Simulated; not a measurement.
Below is a relaxed structure of GeF2. The cell was found from a structure generator's guess, not taken from experiment.

All numbers below come from DFT PBE, scalar-relativistic, plane waves, PAW. Cutoff 420 eV, Γ-centred mesh, Gaussian smearing, no spin polarisation.

```yaml
crystal:
  lattice:
    - [4.20332, 0.00000, 0.00000]
    - [0.00000, 4.20332, 0.00000]
    - [0.00000, 0.00000, 8.38497]
  atoms:
    - { symbol: Ge, position: [0.00000, 0.00000, 0.00000] }
    - { symbol: Ge, position: [0.00000, 0.00000, 0.50000] }
    - { symbol: F, position: [0.50000, 0.00000, 0.00000] }
    - { symbol: F, position: [0.00000, 0.50000, 0.50000] }
    - { symbol: F, position: [0.00000, 0.00000, 0.25000] }
    - { symbol: F, position: [0.00000, 0.00000, 0.75000] }
```

Formation energies are uncorrected and refer to the elements' standard structures at the same level (F₂ as a molecule).

Question: What space group does it have?

Answer: P4_2/mmc (No. 131). Conventional cell: a = 4.203 Å, c = 8.385 Å. Around Ge lie 4 F at 2.10 Å; F on a site of symmetry mmm has 2 Ge at 2.10 Å; F on a site of symmetry -4m2 is surrounded by 2 Ge at 2.10 Å.

Question: How far does it lie from the elements in energy?

Answer: −1.764 eV/atom. A negative formation energy is needed for stability but isn't enough: competing phases decide.

Question: Is it a metal?

Answer: No, the gap on the 8×8×4 mesh is 0.24 eV.

Question: From what recipe could a structure generator have reached it?

Answer: One such recipe: ordered vacancies on the anion sites of rhenium trioxide (P4_2/mmc, No. 131). Other recipes can lead to the same cell.

The last run used an 8×8×4 mesh (in the run's order of axes) for its 6-atom cell and Gaussian smearing of 0.01 eV. Kohn–Sham gaps at this level usually fall short of measured ones. Small gaps are read on the mesh alone, and bands can cross between its points. Symmetry constrained the relaxation, so the result can be a saddle point.

Wall-clock times with 6 atoms in the input, where recorded: PBE single point, 3.6 s; PBE cell relaxation (2 runs), 38 to 59 s each. They ran on one thread of Intel Xeon Platinum 8375C (Ice Lake). Launch command: `dft run input.yaml --threads 1 --pin off --max-ram 2048MiB --backend cpu --events-out ev --progress --plain --runs-dir out`. The times give a sense of scale, and aren't a controlled comparison. The hosts were shared, so the times are rough. The program was a development build.
